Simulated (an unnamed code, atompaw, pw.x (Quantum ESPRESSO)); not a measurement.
## pw.x on fcc Si: one setting changed

Potential: PAW, atompaw 4.2.0.5, PBE; core [Ne], reference 3s2 3p2; waves: 3s (bound): rc 2.00 bohr; 3s channel at 0.05 Ry: rc 1.50 bohr; 3p (bound): rc 2.00 bohr; 3p channel at 4 Ry: rc 2.00 bohr; 3d channel at 0.5 Ry: rc 2.00 bohr; 3d channel at 0.94 Ry: rc 2.00 bohr; local part: ultrasoft scheme with l = 3 at -0.5 Ry, radius 1.50 bohr; core correction: smooth core density matched at 2.00 bohr; augmentation: sinc compensation charge, radius 1.90 bohr; PAW radius 2.00 bohr; waves and projectors: custom polynom2 7 10 vanderbiltortho.

The reference run (k-mesh 15³, cutoffs 40/400 Ry, Fermi–Dirac 0.01 Ry, mixing_beta 0.4, conv_thr 1e-9, no spin) gives 0.33 GPa at 14.425 Å³/atom, where all-electron LAPW gives 0.32 GPa. This run, with its own iteration cap, changes nbnd to 5.

```
&control
  calculation='scf', prefix='x', pseudo_dir='./', outdir='./tmp', tstress=.true., disk_io='none'
/
&system
  ibrav=0, nat=1, ntyp=1, ecutwfc=40, ecutrho=400, nbnd=5,
  occupations='smearing', smearing='fd', degauss=0.01
/
&electrons
  conv_thr=1e-09, mixing_beta=0.4, electron_maxstep=60
/
ATOMIC_SPECIES
Si 1.0 Si.UPF
CELL_PARAMETERS angstrom
  0.00000000 1.93209559 1.93209559
  1.93209559 0.00000000 1.93209559
  1.93209559 1.93209559 0.00000000
ATOMIC_POSITIONS crystal
Si 0.0000 0.0000 0.0000
K_POINTS automatic
15 15 15 0 0 0
```

```bash
pw.x < Si.scf.in > Si.scf.out
```

Question: How does the run end?

Answer: It converges in 7 iterations; the free energy moves by +0.0 meV/atom and the pressure by +0.00 GPa. The result is that of the reference run.

```
Message from routine setup:
     using ibrav=0 with symmetry is DISCOURAGED, use correct ibrav instead
     lattice parameter (alat)  =       5.1635  a.u.
     unit-cell volume          =      97.3447 (a.u.)^3
     number of electrons       =         4.00
     number of Kohn-Sham states=            5
     kinetic-energy cutoff     =      40.0000  Ry
     charge density cutoff     =     400.0000  Ry
     scf convergence threshold =      1.0E-09
     Exchange-correlation= SLA PW PBX PBC
     number of k points=   120  Fermi-Dirac smearing, width (Ry)=  0.0100
     iteration #  1     ecut=    40.00 Ry     beta= 0.40
     total energy              =     -46.68845959 Ry
     estimated scf accuracy    <       0.00405150 Ry
     iteration #  2     ecut=    40.00 Ry     beta= 0.40
     negative rho (up, down):  1.146E-06 0.000E+00
     total energy              =     -46.68824868 Ry
     estimated scf accuracy    <       0.00125335 Ry
     iteration #  3     ecut=    40.00 Ry     beta= 0.40
     negative rho (up, down):  1.455E-06 0.000E+00
     total energy              =     -46.68832556 Ry
     estimated scf accuracy    <       0.00000477 Ry
     iteration #  4     ecut=    40.00 Ry     beta= 0.40
     negative rho (up, down):  1.513E-06 0.000E+00
     total energy              =     -46.68832756 Ry
     estimated scf accuracy    <       0.00000044 Ry
     iteration #  5     ecut=    40.00 Ry     beta= 0.40
     negative rho (up, down):  1.565E-06 0.000E+00
     total energy              =     -46.68832767 Ry
     estimated scf accuracy    <          9.3E-09 Ry
     iteration #  6     ecut=    40.00 Ry     beta= 0.40
     negative rho (up, down):  1.561E-06 0.000E+00
     total energy              =     -46.68832767 Ry
     estimated scf accuracy    <          2.6E-09 Ry
     iteration #  7     ecut=    40.00 Ry     beta= 0.40
     negative rho (up, down):  1.562E-06 0.000E+00
     the Fermi energy is    10.7806 ev
!    total energy              =     -46.68832767 Ry
     estimated scf accuracy    <          7.1E-12 Ry
     smearing contrib. (-TS)   =      -0.00201412 Ry
     convergence has been achieved in   7 iterations
     negative rho (up, down):  1.562E-06 0.000E+00
          total   stress  (Ry/bohr**3)                   (kbar)     P=        3.28
     Message from routine punch:
     Nothing written, as per user request (disk_io='none')
```

The run took about 7.1 s on one core of a shared server CPU.

Quantum ESPRESSO was version 7.5.
